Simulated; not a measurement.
An input:

```yaml
crystal:
  lattice:
    - [2.5537576109, 0.0, 0.0]
    - [-1.2768788055, 2.2116189662, 0.0]
    - [0.0, 0.0, 4.1702861787]
  atoms:
    - { symbol: Fe, position: [0.3333333333, 0.6666666667, 0.25] }
    - { symbol: Fe, position: [0.6666666667, 0.3333333333, 0.75] }
hamiltonian:
  xc: blyp
  pseudopotentials:
    kind: paw
    paw:
      Fe: "pseudopotentials/Fe.paw"
basis:
  ecutwfc: 420
  fft_grid_basis: typed
kpoints:
  mp_grid: { grid: [14, 14, 8], shift: [0, 0, 0] }
magnetization:
  spin_polarized: false
scf:
  occupations: { method: fermi_dirac, width: 0.1 }
relax:
  max_steps: 60
  f_tol: 0.01
  cell: {}
```

Output

```
Engine: dft, aarch64-unknown-linux-gnu
Pseudopotentials: kind: paw
Pseudopotential: Fe, paw, valence charge 16, recommended cutoff 420 eV (normal) 
Functional definition: BLYP
  parameter beta = 0.0042
  parameter a = 0.04918
  parameter b = 0.132
  parameter c = 0.2533
  parameter d = 0.349
  exchange = b88_x(beta = beta)
  correlation = lyp_c(a = a, b = b, c = c, d = d)
Crystal: 2 atoms, lattice volume = 23.554 Å³
Basis set: ecut = 420 eV, 463 PW (Γ), exchange–correlation on 36×36×60 points (8 copies of the dense FFT grid, shifted against one another)
Bands: 20, of which v1, the nominal top of the filled ones, is band 16 counted from 1 (15 counted from 0)
Symmetry: 24 space group operations
Space group: P63/mmc (ITA 194), of the structure as read, at distance tolerance 2.9e-5 Å
k-points: 120 of 1568
Non-local potential: Fe, projectors of the file, l = 0: 3, l = 1: 2, l = 2: 3, l = 3: 1
PAW form: soft (Blöchl's): semilocal exchange-correlation on the pseudo side does not see the compensation charge
PAW frozen core: Fe, regenerated for the run's functional, and the local potential with it (the file was generated under x = pbe(κ = 0.804, μ = 0.2195149727645171), c = pbe(β = 0.06672455060314922))
PAW one-centre angular grid: Fe, 590 points (default); XC on 64 Gauss nodes
Initial density: superposition of atomic densities (neutral atoms: chi_scale 0, normalization atom), corrected by the library's trained network
Initial wavefunctions: pseudopotential atomic-orbital guess
Functional: x = b88, c = lyp
SCF iter   1: F=—  HF=-8975.997456 eV  |F-HF|=—  |Δ(HF+E_count)|=         —  Δρ=3.25e-2  dr2=1.88e-1  ethr=1.77e-3  ⟨swp⟩=4.9  Hψ=19371  notcnv=0  defer=57
automatic band count: the SCF goes on with 24 bands, as 20 were too few: the levels above may hold too much charge
SCF iter   2: F=—  HF=-8975.972166 eV  |F-HF|=—  |Δ(HF+E_count)|=   2.53e-2  Δρ=1.70e-2  dr2=5.63e-2  ethr=5.88e-4  ⟨swp⟩=2.0  Hψ=4389  notcnv=0  defer=87
SCF iter   3: F=—  HF=-8975.961915 eV  |F-HF|=—  |Δ(HF+E_count)|=   1.03e-2  Δρ=1.79e-3  dr2=6.37e-4  ethr=1.76e-4  ⟨swp⟩=2.2  Hψ=3976  notcnv=0  defer=87
SCF iter   4: F=—  HF=-8975.961896 eV  |F-HF|=—  |Δ(HF+E_count)|=   1.87e-5  Δρ=2.93e-4  dr2=7.87e-6  ethr=1.99e-6  ⟨swp⟩=2.1  Hψ=3704  notcnv=0  defer=87
...
iter 2 did not close the SCF: its close was put off for the readings that it lacked (scf_convergence_deferred on its scf_iter line)
SCF iter   2: F=-8976.144078 eV  HF=-8976.144078 eV  |F-HF|=1.82e-12  |Δ(HF+E_count)|=   2.85e-6  Δρ=1.40e-7  dr2=6.95e-13  ethr=1.00e-12  ⟨swp⟩=2.1  Hψ=4871  notcnv=0
iter 3 did not close the SCF: its close was put off for the readings that it lacked (scf_convergence_deferred on its scf_iter line)
SCF iter   3: F=-8976.144078 eV  HF=-8976.144078 eV  |F-HF|=3.64e-12  |Δ(HF+E_count)|=  5.46e-12  Δρ=1.80e-7  dr2=3.55e-12  ethr=1.00e-12  ⟨swp⟩=1.0  Hψ=2880  notcnv=0
iter 4 did not close the SCF: its close was put off for the readings that it lacked (scf_convergence_deferred on its scf_iter line)
SCF iter   4: F=-8976.144078 eV  HF=-8976.144078 eV  |F-HF|=1.82e-12  |Δ(HF+E_count)|=  3.64e-12  Δρ=5.31e-8  dr2=2.83e-13  ethr=1.00e-12  ⟨swp⟩=1.0  Hψ=2880  notcnv=0
iter 5 did not close the SCF: its close was put off for the readings that it lacked (scf_convergence_deferred on its scf_iter line)
SCF iter   5: F=-8976.144078 eV  HF=-8976.144078 eV  |F-HF|=0.00e0  |Δ(HF+E_count)|=  1.82e-12  Δρ=8.02e-9  dr2=4.36e-15  ethr=1.00e-12  ⟨swp⟩=1.0  Hψ=2880  notcnv=0
SCF iter   6: F=-8976.144078 eV  HF=-8976.144078 eV  |F-HF|=1.82e-12  |Δ(HF+E_count)|=    0.00e0  Δρ=1.47e-9  dr2=2.15e-16  ethr=1.00e-12  ⟨swp⟩=2.4  Hψ=8483  notcnv=0
SCF 8 converged in 6 iterations: F = -8976.144078 eV  dr2 = 2.15e-16
relax step   8: F+E_penalty+E_count = -8976.14407755 eV  Δ(F+E_penalty+E_count) = +2.302e-6 eV  max|allowed force component| = 3.816e-17 eV/Å  Δτ_max = 0.0000 Å  P = -0.003 GPa  Ω = 21.251 Å³  stress off target by 4.94e-3 GPa  SCF on the basis re-selected at this cell (its energy is not comparable with the rows above)  (6 SCF iters)
basis re-selected at this cell: Δ(F+E_penalty+E_count) = +2.302e-6 eV, ΔP = -0.001 GPa vs the last step (what re-selecting the basis moved, of the pressure what is left beyond the Pulay correction that the steps carried, after the strain that the cell walked since its last selection, with what the two solves' SCF thresholds leave and, on support functions, any second-order correction that the steps lacked; it is no measure of the basis error at this ecutwfc). This SCF's stress stands 4.94e-3 GPa from its target on what of the cell is left free (relax.cell.stress_tol is 5.00e-2 GPa) and its largest allowed force component is 3.82e-17 eV/Å (relax.f_tol is 1.00e-2 eV/Å): within both
SCF converged after 6 iterations
Free energy (F): -8976.144078 eV
Harris-Foulkes:  -8976.144078 eV  (|F-HF|=1.82e-12)
Internal energy: -8976.051481 eV  (E = F + TS)
E sigma→0 (E₀):  -8976.097779 eV
Entropy (-TS):   -0.092597 eV (-46.299 meV/atom)
Fermi energy:    20.514368 eV
--- Per-component energies (eV) ---
  E_band       = -365.630501
  E_kinetic    = 709.275701
  E_local      = -3963.231381  (includes V_loc(G=0)·N_el)
  E_nonlocal   = 425.365151
  E_hartree    = 1676.965104
  E_xc         = -234.403274
  E_vxc        = -301.350587  (∫ρ·V_xc dr)
  E_paw        = -2748.065483  (= ΣΔE_a)
  E_vpaw       = -589.621280  (= ΣTr[D̂ρ^β])
  E_aug_tail   = 0.001686  (compensation charges beyond the density's cutoff)
  E_ewald      = -4841.978882
  E_core_change = 0.019898  (= ΣΔE_core)
  E_smearing   = -0.092597  (= −TS)
  E_closure    = -0.000000  (closes the sum)
  Σ components = -8976.144078   (vs F -8976.144078, Δ=0.00e0)
--- Forces (eV/Å), atoms counted from 1 ---
  atom   1  Fe    -0.00000000    -0.00000000     0.00000000
  atom   2  Fe     0.00000000     0.00000000     0.00000000
  max |Σ_I F_I| component: 6.94e-18 eV/Å
--- Stress (GPa, compression-positive) ---
       -0.004944      -0.000000       0.000000
       -0.000000      -0.004944       0.000000
        0.000000       0.000000      -0.000233
  P = ⅓ Tr σ = -0.0034 GPa (-0.034 kbar)
--- Relaxed structure (6 steps of the walk, 6 accepted, 2 SCFs on fresh bases) ---
  F+E_penalty+E_count = -8976.14407755 eV   max|allowed force component| = 3.816e-17 eV/Å   (the final SCF, on the basis selected at the relaxed cell)
  cell:  # Å, volume = 21.2505 Å³
    - [2.4965129716217325, 2.8220471479105584e-11, 0.0]
    - [-1.2482564858353056, 2.162043654287689, 0.0]
    - [0.0, 0.0, 3.937056751466932]
  atoms:
    - { symbol: Fe, position: [0.3333333333333335, 0.6666666666666669, 0.25] }
    - { symbol: Fe, position: [0.6666666666666667, 0.33333333333333337, 0.7500000000000001] }
```

Time and hardware: the BLYP relaxation behind this (2 atoms in its input) took 13 s on 2 threads (processor not recorded). The program was a development build.
